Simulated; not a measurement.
## Residual resistivity of an alloy: W(100) with 4 layers of random W-Au, 2x2

Aim: the residual resistivity of a random alloy, from W(100) with 4 layers of random W-Au, 2x2 and longer regions.

Program: an electronic-structure code. Level of theory: plane-wave DFT, PBE, PAW files; ballistic transport by layer matching (Landauer), zero bias; PAW set soft_1. Results are calculated unless marked as measured.

## Step 1: Set-up

The cell holds 56 atoms: 54 W and 2 Au. Cell: a = 6.330 Å, b = 6.330 Å, c = 22.154 Å, α = 90.0°, β = 90.0°, γ = 90.0°. It derives from W. Regions: lead, 40 atoms (40 W); scattering region, 16 atoms (14 W and 2 Au). The structure is stacked along c, and the current runs across the ab planes.

## Step 2: With 4 alloy layers

In 4 layers a share of 0.125 of the sites is given to Au at random. The layers about the cell's end stay perfect and serve as the lead. Energies from -0.05 to 0.05 eV in steps of 0.05 eV are too few for the program's thermal sum, so it prints no conductance; for a metal the transmission near the Fermi level serves, at a fraction of the cost.

input.yaml

```yaml
crystal:
  lattice:
    - [6.3296, 0.0, 0.0]
    - [0.0, 6.3296, 0.0]
    - [0.0, 0.0, 22.1536]
  atoms:
    - { symbol: W, position: [0.0, 0.0, 0.0357142857] }
    - { symbol: W, position: [0.0, 0.5, 0.0357142857] }
    - { symbol: W, position: [0.5, 0.0, 0.0357142857] }
    - { symbol: W, position: [0.5, 0.5, 0.0357142857] }
    - { symbol: W, position: [0.25, 0.25, 0.1071428571] }
    - { symbol: W, position: [0.25, 0.75, 0.1071428571] }
    - { symbol: W, position: [0.75, 0.25, 0.1071428571] }
    - { symbol: W, position: [0.75, 0.75, 0.1071428571] }
    - { symbol: W, position: [0.0, 0.0, 0.1785714286] }
    - { symbol: W, position: [0.0, 0.5, 0.1785714286] }
    - { symbol: W, position: [0.5, 0.0, 0.1785714286] }
    - { symbol: W, position: [0.5, 0.5, 0.1785714286] }
    - { symbol: W, position: [0.25, 0.25, 0.25] }
    - { symbol: W, position: [0.25, 0.75, 0.25] }
    - { symbol: W, position: [0.75, 0.25, 0.25] }
    - { symbol: W, position: [0.75, 0.75, 0.25] }
    - { symbol: W, position: [0.0, 0.0, 0.3214285714] }
    - { symbol: W, position: [0.0, 0.5, 0.3214285714] }
    - { symbol: W, position: [0.5, 0.0, 0.3214285714] }
    - { symbol: W, position: [0.5, 0.5, 0.3214285714] }
    - { symbol: W, position: [0.25, 0.25, 0.3928571429] }
    - { symbol: W, position: [0.25, 0.75, 0.3928571429] }
    - { symbol: W, position: [0.75, 0.25, 0.3928571429] }
    - { symbol: W, position: [0.75, 0.75, 0.3928571429] }
    - { symbol: W, position: [0.0, 0.0, 0.4642857143] }
    - { symbol: W, position: [0.0, 0.5, 0.4642857143] }
    - { symbol: W, position: [0.5, 0.0, 0.4642857143] }
    - { symbol: W, position: [0.5, 0.5, 0.4642857143] }
    - { symbol: W, position: [0.25, 0.25, 0.5357142857] }
    - { symbol: W, position: [0.25, 0.75, 0.5357142857] }
    - { symbol: W, position: [0.75, 0.25, 0.5357142857] }
    - { symbol: W, position: [0.75, 0.75, 0.5357142857] }
    - { symbol: Au, position: [0.0, 0.0, 0.6071428571] }
    - { symbol: W, position: [0.0, 0.5, 0.6071428571] }
    - { symbol: W, position: [0.5, 0.0, 0.6071428571] }
    - { symbol: Au, position: [0.5, 0.5, 0.6071428571] }
    - { symbol: W, position: [0.25, 0.25, 0.6785714286] }
    - { symbol: W, position: [0.25, 0.75, 0.6785714286] }
    - { symbol: W, position: [0.75, 0.25, 0.6785714286] }
    - { symbol: W, position: [0.75, 0.75, 0.6785714286] }
    - { symbol: W, position: [0.0, 0.0, 0.75] }
    - { symbol: W, position: [0.0, 0.5, 0.75] }
    - { symbol: W, position: [0.5, 0.0, 0.75] }
    - { symbol: W, position: [0.5, 0.5, 0.75] }
    - { symbol: W, position: [0.25, 0.25, 0.8214285714] }
    - { symbol: W, position: [0.25, 0.75, 0.8214285714] }
    - { symbol: W, position: [0.75, 0.25, 0.8214285714] }
    - { symbol: W, position: [0.75, 0.75, 0.8214285714] }
    - { symbol: W, position: [0.0, 0.0, 0.8928571429] }
    - { symbol: W, position: [0.0, 0.5, 0.8928571429] }
    - { symbol: W, position: [0.5, 0.0, 0.8928571429] }
    - { symbol: W, position: [0.5, 0.5, 0.8928571429] }
    - { symbol: W, position: [0.25, 0.25, 0.9642857143] }
    - { symbol: W, position: [0.25, 0.75, 0.9642857143] }
    - { symbol: W, position: [0.75, 0.25, 0.9642857143] }
    - { symbol: W, position: [0.75, 0.75, 0.9642857143] }
kpoints:
  mp_grid: { grid: [4, 4, 1] }
hamiltonian:
  xc: pbe
  pseudopotentials: { kind: paw, paw: { folder: soft_1 } }
scf:
  occupations: { method: fermi_dirac, width: 0.1 }
output:
  transmission: { leads: [[0, 4]], kmesh: [8, 8], e_range: [-0.05, 0.05], de: 0.05 }
  write_potential: true
  write_density: true
  volumetric_format: npy
```

Started as:

```sh
$ dft run input.yaml --threads 4 --pin off --max-ram 15360MiB --backend cpu --events-out ev --progress --plain --runs-dir out
```

Numbers of over 12 decimals in the logs are rounded to 6 here.

What it wrote:

```text
Engine: dft, x86_64-unknown-linux-gnu
Pseudopotentials: kind: paw
Pseudopotential: W, paw, valence charge 14, recommended cutoff 420 eV (normal), soft_1/W.paw
Pseudopotential: Au, paw, valence charge 19, recommended cutoff 420 eV (normal), soft_1/Au.paw
Functional definition: PBE
  parameter kappa = 0.804
  parameter beta = 0.066725
  exchange = pbe_x(kappa = kappa, mu = beta*pi^2/3)
  correlation = pbe_c(beta = beta)
Crystal: 56 atoms, lattice volume = 887.558 Å³
Basis set: ecut = 420 eV, 17351 PW (Γ)
Bands: 477, of which v1, the nominal top of the filled ones, is band 397 counted from 1 (396 counted from 0)
Symmetry: 32 space group operations
Space group: P4/mmm (ITA 123), of the structure as read, at distance tolerance 9.6e-5 Å
k-points: 6 of 16
Non-local potential: W, projectors of the file, l = 0: 3, l = 1: 2, l = 2: 2, l = 3: 1
Non-local potential: Au, projectors of the file, l = 0: 3, l = 1: 2, l = 2: 2, l = 3: 1
PAW form: soft (Blöchl's): semilocal exchange-correlation on the pseudo side does not see the compensation charge
PAW one-centre angular grid: W, 590 points (default); XC on 64 Gauss nodes
PAW one-centre angular grid: Au, 590 points (default); XC on 64 Gauss nodes
Initial density: superposition of atomic densities (chi_scale 0.1, normalization cell, long waves 8 % of neutral atoms (reshape's long-wave potential 1.08 eV rms, cloud 2.98 Å wide))
Initial wavefunctions: pseudopotential atomic-orbital guess
Functional: x = pbe(κ = 0.804, μ = 0.219515), c = pbe(β = 0.066725)
SCF iter   1: F=—  HF=-587201.807163 eV  |F-HF|=—  |Δ(HF+E_count)|=         —  Δρ=1.46e-1  dr2=3.61e3  ethr=3.10e-3  ⟨swp⟩=5.2  Hψ=9196  notcnv=0
preconditioner: auto → Kerker (q_TF=auto, 2.678 Å⁻¹)  [metal: Δε(μ)=0.036 eV  Ē_g=5.319 eV  σ=0.100 eV  W_gap=0.09  n_scr=294 (ndim 8)  ℏωp=23.2 eV  f_vac=0.000  D(μ)=39.15/eV (n_scr^D=338)]
SCF iter   2: F=—  HF=-587160.702222 eV  |F-HF|=—  |Δ(HF+E_count)|=    4.11e1  Δρ=7.86e-2  dr2=1.52e3  ethr=3.10e-3  ⟨swp⟩=3.0  Hψ=5955  notcnv=0
SCF iter   3: F=—  HF=-587139.177937 eV  |F-HF|=—  |Δ(HF+E_count)|=    2.15e1  Δρ=2.41e-2  dr2=9.02e0  ethr=3.10e-3  ⟨swp⟩=4.3  Hψ=8549  notcnv=0
SCF iter   4: F=—  HF=-587137.763342 eV  |F-HF|=—  |Δ(HF+E_count)|=    1.41e0  Δρ=7.51e-3  dr2=4.04e0  ethr=1.14e-3  ⟨swp⟩=2.8  Hψ=5838  notcnv=0  defer=9
SCF iter   5: F=—  HF=-587137.494514 eV  |F-HF|=—  |Δ(HF+E_count)|=   2.69e-1  Δρ=2.81e-3  dr2=3.53e-1  ethr=5.09e-4  ⟨swp⟩=1.8  Hψ=3247  notcnv=0  defer=9
SCF iter   6: F=—  HF=-587137.458495 eV  |F-HF|=—  |Δ(HF+E_count)|=   3.60e-2  Δρ=1.14e-3  dr2=3.41e-2  ethr=4.45e-5  ⟨swp⟩=3.5  Hψ=5223  notcnv=0  defer=3
SCF iter   7: F=—  HF=-587137.451965 eV  |F-HF|=—  |Δ(HF+E_count)|=   6.53e-3  Δρ=2.78e-4  dr2=5.23e-3  ethr=4.29e-6  ⟨swp⟩=2.0  Hψ=3976  notcnv=0  defer=2
SCF iter   8: F=—  HF=-587137.451553 eV  |F-HF|=—  |Δ(HF+E_count)|=   4.12e-4  Δρ=6.55e-5  dr2=2.35e-4  ethr=6.59e-7  ⟨swp⟩=2.0  Hψ=3850  notcnv=0  defer=2
SCF iter   9: F=—  HF=-587137.451546 eV  |F-HF|=—  |Δ(HF+E_count)|=   6.79e-6  Δρ=2.14e-5  dr2=1.57e-5  ethr=2.96e-8  ⟨swp⟩=2.0  Hψ=3892  notcnv=0  defer=2
SCF iter  10: F=—  HF=-587137.450893 eV  |F-HF|=—  |Δ(HF+E_count)|=   6.54e-4  Δρ=2.00e-6  dr2=2.84e-7  ethr=1.97e-9  ⟨swp⟩=2.0  Hψ=3974  notcnv=0  defer=2
SCF iter  11: F=-587137.450893 eV  HF=-587137.450893 eV  |F-HF|=1.41e-8  |Δ(HF+E_count)|=   2.15e-8  Δρ=6.63e-7  dr2=1.54e-8  ethr=1.26e-11  ⟨swp⟩=7.7  Hψ=7586  notcnv=0
SCF 1 converged in 11 iterations: F = -587137.450893 eV  dr2 = 1.54e-8
  greatest PAW one-centre occupation: 1.000 electrons in one spin orbital (limit 2), on the Au atom at site 35 (counted from 0), in its partial waves of l = 0
transmission: 42 of 420 steps passed
transmission: 84 of 420 steps passed
[...]
transmission: 420 of 420 steps passed
SCF converged after 11 iterations
Free energy (F): -587137.450893 eV
Harris-Foulkes:  -587137.450893 eV  (|F-HF|=1.41e-8)
Internal energy: -587136.386404 eV  (E = F + TS)
E sigma→0 (E₀):  -587136.918648 eV
Entropy (-TS):   -1.064488 eV (-19.009 meV/atom)
Fermi energy:    22.449752 eV
--- Per-component energies (eV) ---
  E_band       = -4906.163399
  E_kinetic    = 23937.261548
  E_local      = -33418.018288  (includes V_loc(G=0)·N_el)
  E_nonlocal   = -1183.349044
  E_hartree    = 14172.407959
  E_xc         = -14893.845306
  E_vxc        = -13025.470073  (∫ρ·V_xc dr)
  E_paw        = -482664.009228  (= ΣΔE_a)
  E_vpaw       = -9561.418416  (= ΣTr[D̂ρ^β])
  E_aug_tail   = 0.011130  (compensation charges beyond the density's cutoff)
  E_ewald      = -93086.845175
  E_smearing   = -1.064488  (= −TS)
  E_closure    = 0.000000  (closes the sum)
  Σ components = -587137.450893   (vs F -587137.450893, Δ=0.00e0)
--- Band table (eV; the first three rows and the last of 6) ---
  k-point 0: bands = [... 393 lower, 22.3486, 22.4220, 22.4220, 22.4525, 22.4525, 22.5369, 22.5369, 22.6335, ... 76 higher]
  k-point 1: bands = [... 393 lower, 22.2069, 22.2166, 22.2636, 22.2757, 22.3435, 22.5068, 22.5286, 22.5558, ... 76 higher]
  k-point 2: bands = [... 393 lower, 22.2820, 22.4532, 22.4532, 22.5245, 22.5245, 22.5687, 22.5687, 22.8317, ... 76 higher]
  k-point 5: bands = [... 393 lower, 21.8793, 22.0400, 22.0400, 22.4240, 22.4240, 22.5735, 22.5735, 23.0508, ... 76 higher]
--- Transmission ---
  basis      : 349 plane waves across, 28 finite elements along
  points     : 15, standing for a mesh of 8 x 8
  energies   : 3 from -0.050000 to 0.050000 eV about the Fermi level, 0.050000 eV apart; the leads are filled to 0.000000 eV, and channels, transmission and decay are at 0.000000 eV
  crystal 0  : W4, at the sites [0, 4], period 1.5824 Å, over 20.57 Å; its Hamiltonian steps by up to 12.2 meV
    offset         : up to 0.0000 Å between an atom of the period and one for which it stands
    channels       : 5.656250e0 a spin
    conductance    : none, the energies end too early or step too widely for 300 K: set another output.transmission.e_range or a lower de, or, where they end at an eighth of basis.ecutwfc, a higher one
    slowest decay  : 0.0321 /Å at (0.5000, 0.5000)
  junction   : crystal 0 to crystal 0, 2.47 to 23.04 Å
    transmission   : 2.756976e0 a spin
    conductance    : none, the energies end too early or step too widely for 300 K: set another output.transmission.e_range or a lower de, or, where they end at an eighth of basis.ecutwfc, a higher one
```

The job ended after 3.4 min (4 threads of Intel Xeon Platinum 8488C (Sapphire Rapids), shared host; peak memory 7.7 GiB).

In the SCF lines HF is the Harris–Foulkes energy and dr2 the Hartree energy of the density residual, in eV; the loop may stop once dr2 is under the threshold and the program's other checks hold. Hψ counts applications of the Hamiltonian.

Numbers from this step:

```yaml
free_energy: -587137.4509 eV
energy_at_zero_smearing: -587136.9186 eV
fermi_energy: 22.45 eV
cell_area: 40.06 Å²
transmission_per_spin_nearest_the_fermi_level: 2.757
open_channels_per_spin_nearest_the_fermi_level: 5.656
step_of_the_lead_s_potential: 12.2 meV
```

Per spin. Transmission, zone mean against energy, zero at the Fermi level:

```tsv
energy (eV)	transmission, zone mean
-0.0500	2.58
0.0000	2.76
0.0500	2.72
```

Per spin. Open channels, zone mean, lead against energy, zero at the Fermi level:

```tsv
energy (eV)	open channels, zone mean, lead
-0.0500	5.03
0.0000	5.66
0.0500	5.66
```

Transmission over k1 and k2. At 0.0000 eV from the Fermi level.

Ten even steps from '0' (0.00) to '9' (9.34):
```
10121210
01125211
12279722
11599951
12279722
01125211
10121210
01011101
```
Columns: k1 (b1) from -0.5 to 0.375; rows upwards: k2 (b2) from -0.5 to 0.375.

Open channels over k1 and k2. At 0.0000 eV from the Fermi level.

Values, 8 rows by 8 columns:
```
 2.0  1.0  3.0  4.0  7.0  4.0  3.0  1.0
 2.0  3.0  2.0  7.0 10.0  7.0  2.0  3.0
 4.0  4.0  7.0 13.0 14.0 13.0  7.0  4.0
 8.0  7.0 10.0 14.0 14.0 14.0 10.0  7.0
 4.0  4.0  7.0 13.0 14.0 13.0  7.0  4.0
 2.0  3.0  2.0  7.0 10.0  7.0  2.0  3.0
 2.0  1.0  3.0  4.0  7.0  4.0  3.0  1.0
 0.0  2.0  2.0  4.0  8.0  4.0  2.0  2.0
```
Columns: k1 (b1) from -0.5 to 0.375; rows upwards: k2 (b2) from -0.5 to 0.375.

Over the solved energies the transmission per spin lies between 2.58 and 2.76, out of 5.45 channels of the lead on average (up to 5.66).

## Step 3: With 8 alloy layers

In 8 layers a share of 0.125 of the sites is given to Au at random. A fresh draw is used; the growth of the resistance with length is what counts.

System of this step: W(100) with 8 layers of random W-Au, 2x2. The cell holds 72 atoms: 68 W and 4 Au. Its edges and angles: a = 6.330 Å, b = 6.330 Å, c = 28.483 Å, α = 90.0°, β = 90.0°, γ = 90.0°. It derives from W. Regions: lead, 40 atoms (40 W); scattering region, 32 atoms (28 W and 4 Au). The structure is stacked along c, and the current runs across the ab planes.

input.yaml

```yaml
crystal:
  lattice:
    - [6.3296, 0.0, 0.0]
    - [0.0, 6.3296, 0.0]
    - [0.0, 0.0, 28.4832]
  atoms:
    - { symbol: W, position: [0.0, 0.0, 0.0277777778] }
    - { symbol: W, position: [0.0, 0.5, 0.0277777778] }
    - { symbol: W, position: [0.5, 0.0, 0.0277777778] }
    - { symbol: W, position: [0.5, 0.5, 0.0277777778] }
    - { symbol: W, position: [0.25, 0.25, 0.0833333333] }
    - { symbol: W, position: [0.25, 0.75, 0.0833333333] }
    - { symbol: W, position: [0.75, 0.25, 0.0833333333] }
    - { symbol: W, position: [0.75, 0.75, 0.0833333333] }
    - { symbol: W, position: [0.0, 0.0, 0.1388888889] }
    - { symbol: W, position: [0.0, 0.5, 0.1388888889] }
    - { symbol: W, position: [0.5, 0.0, 0.1388888889] }
    - { symbol: W, position: [0.5, 0.5, 0.1388888889] }
    - { symbol: W, position: [0.25, 0.25, 0.1944444444] }
    - { symbol: W, position: [0.25, 0.75, 0.1944444444] }
    - { symbol: W, position: [0.75, 0.25, 0.1944444444] }
    - { symbol: W, position: [0.75, 0.75, 0.1944444444] }
    - { symbol: W, position: [0.0, 0.0, 0.25] }
    - { symbol: W, position: [0.0, 0.5, 0.25] }
    - { symbol: W, position: [0.5, 0.0, 0.25] }
    - { symbol: W, position: [0.5, 0.5, 0.25] }
    - { symbol: W, position: [0.25, 0.25, 0.3055555556] }
    - { symbol: W, position: [0.25, 0.75, 0.3055555556] }
    - { symbol: Au, position: [0.75, 0.25, 0.3055555556] }
    - { symbol: W, position: [0.75, 0.75, 0.3055555556] }
    - { symbol: W, position: [0.0, 0.0, 0.3611111111] }
    - { symbol: W, position: [0.0, 0.5, 0.3611111111] }
    - { symbol: W, position: [0.5, 0.0, 0.3611111111] }
    - { symbol: W, position: [0.5, 0.5, 0.3611111111] }
    - { symbol: W, position: [0.25, 0.25, 0.4166666667] }
    - { symbol: W, position: [0.25, 0.75, 0.4166666667] }
    - { symbol: W, position: [0.75, 0.25, 0.4166666667] }
    - { symbol: W, position: [0.75, 0.75, 0.4166666667] }
    - { symbol: W, position: [0.0, 0.0, 0.4722222222] }
    - { symbol: W, position: [0.0, 0.5, 0.4722222222] }
    - { symbol: W, position: [0.5, 0.0, 0.4722222222] }
    - { symbol: W, position: [0.5, 0.5, 0.4722222222] }
    - { symbol: Au, position: [0.25, 0.25, 0.5277777778] }
    - { symbol: W, position: [0.25, 0.75, 0.5277777778] }
    - { symbol: W, position: [0.75, 0.25, 0.5277777778] }
    - { symbol: W, position: [0.75, 0.75, 0.5277777778] }
    - { symbol: W, position: [0.0, 0.0, 0.5833333333] }
    - { symbol: W, position: [0.0, 0.5, 0.5833333333] }
    - { symbol: W, position: [0.5, 0.0, 0.5833333333] }
    - { symbol: W, position: [0.5, 0.5, 0.5833333333] }
    - { symbol: W, position: [0.25, 0.25, 0.6388888889] }
    - { symbol: W, position: [0.25, 0.75, 0.6388888889] }
    - { symbol: Au, position: [0.75, 0.25, 0.6388888889] }
    - { symbol: W, position: [0.75, 0.75, 0.6388888889] }
    - { symbol: W, position: [0.0, 0.0, 0.6944444444] }
    - { symbol: W, position: [0.0, 0.5, 0.6944444444] }
    - { symbol: W, position: [0.5, 0.0, 0.6944444444] }
    - { symbol: Au, position: [0.5, 0.5, 0.6944444444] }
    - { symbol: W, position: [0.25, 0.25, 0.75] }
    - { symbol: W, position: [0.25, 0.75, 0.75] }
    - { symbol: W, position: [0.75, 0.25, 0.75] }
    - { symbol: W, position: [0.75, 0.75, 0.75] }
    - { symbol: W, position: [0.0, 0.0, 0.8055555556] }
    - { symbol: W, position: [0.0, 0.5, 0.8055555556] }
    - { symbol: W, position: [0.5, 0.0, 0.8055555556] }
    - { symbol: W, position: [0.5, 0.5, 0.8055555556] }
    - { symbol: W, position: [0.25, 0.25, 0.8611111111] }
    - { symbol: W, position: [0.25, 0.75, 0.8611111111] }
    - { symbol: W, position: [0.75, 0.25, 0.8611111111] }
    - { symbol: W, position: [0.75, 0.75, 0.8611111111] }
    - { symbol: W, position: [0.0, 0.0, 0.9166666667] }
    - { symbol: W, position: [0.0, 0.5, 0.9166666667] }
    - { symbol: W, position: [0.5, 0.0, 0.9166666667] }
    - { symbol: W, position: [0.5, 0.5, 0.9166666667] }
    - { symbol: W, position: [0.25, 0.25, 0.9722222222] }
    - { symbol: W, position: [0.25, 0.75, 0.9722222222] }
    - { symbol: W, position: [0.75, 0.25, 0.9722222222] }
    - { symbol: W, position: [0.75, 0.75, 0.9722222222] }
kpoints:
  mp_grid: { grid: [4, 4, 1] }
hamiltonian:
  xc: pbe
  pseudopotentials: { kind: paw, paw: { folder: soft_1 } }
scf:
  occupations: { method: fermi_dirac, width: 0.1 }
output:
  transmission: { leads: [[0, 4]], kmesh: [8, 8], e_range: [-0.05, 0.05], de: 0.05 }
  write_potential: true
  write_density: true
  volumetric_format: npy
```

What it wrote:

```text
[...]
Crystal: 72 atoms, lattice volume = 1141.146 Å³
Basis set: ecut = 420 eV, 22299 PW (Γ)
Bands: 617, of which v1, the nominal top of the filled ones, is band 514 counted from 1 (513 counted from 0)
Symmetry: 1 space group operations
[...]
k-points: 10 of 16 (time reversal used)
[...]
SCF iter   1: F=—  HF=-758901.687565 eV  |F-HF|=—  |Δ(HF+E_count)|=         —  Δρ=1.50e-1  dr2=2.67e3  ethr=3.10e-3  ⟨swp⟩=5.2  Hψ=18918  notcnv=0
[...]
SCF iter  11: F=-758839.016462 eV  HF=-758839.016462 eV  |F-HF|=4.63e-8  |Δ(HF+E_count)|=   4.87e-8  Δρ=8.22e-7  dr2=4.99e-8  ethr=9.73e-12  ⟨swp⟩=8.7  Hψ=21165  notcnv=0
SCF 1 converged in 11 iterations: F = -758839.016462 eV  dr2 = 4.99e-8
[...]
transmission: 123 of 1224 steps passed
transmission: 249 of 1224 steps passed
[...]
transmission: 1224 of 1224 steps passed
SCF converged after 11 iterations
Free energy (F): -758839.016462 eV
[...]
Internal energy: -758837.688281 eV  (E = F + TS)
E sigma→0 (E₀):  -758838.352372 eV
Entropy (-TS):   -1.328181 eV (-18.447 meV/atom)
Fermi energy:    22.438639 eV
[...]
--- Band table (eV; the first three rows and the last of 10) ---
  k-point 0: bands = [... 510 lower, 22.3995, 22.4106, 22.4231, 22.4427, 22.4778, 22.4976, 22.5134, 22.5450, ... 99 higher]
  k-point 1: bands = [... 510 lower, 22.2848, 22.3095, 22.3267, 22.3635, 22.4012, 22.4478, 22.4631, 22.4867, ... 99 higher]
  k-point 2: bands = [... 510 lower, 22.3539, 22.4222, 22.4477, 22.4991, 22.5234, 22.5596, 22.6280, 22.6382, ... 99 higher]
  k-point 9: bands = [... 510 lower, 21.9884, 22.2050, 22.2807, 22.3886, 22.4594, 22.6247, 22.7775, 22.8219, ... 99 higher]
--- Transmission ---
  basis      : 349 plane waves across, 36 finite elements along
  points     : 34, standing for a mesh of 8 x 8
[...]
channels       : 5.281250e0 a spin
[...]
slowest decay  : 0.0378 /Å at (0.5000, 0.5000)
  junction   : crystal 0 to crystal 0, 0.70 to 27.60 Å
    transmission   : 1.873911e0 a spin
[...]
```

It took 12 min on 4 threads; peak memory 8.2 GiB; 41 min of CPU time.

Numbers from this step:

```
free energy                                    : -758839.0165 eV
energy at zero smearing                        : -758838.3524 eV
Fermi energy                                   : 22.44 eV
transmission per spin nearest the Fermi level  : 1.874
open channels per spin nearest the Fermi level : 5.281
step of the lead's potential                   : 23.5 meV
```

Per spin. Transmission, zone mean against energy, zero at the Fermi level:

```tsv
energy (eV)	transmission, zone mean
-0.0500	1.91
0.0000	1.87
0.0500	1.93
```

Over the solved energies the transmission per spin lies between 1.87 and 1.93, out of 5.24 channels of the lead on average (up to 5.78).

[end of part 1 of 2]

[Logs are printed without paths, hosts, clocks, repeated set-up lines and the standing remarks that a program may print on its own settings, such as how far it seeks lower states.]

[Hosts, paths, dates, database ids (printed as entryN), source tags and the programs' standing remarks are cut or masked in the printed files.]
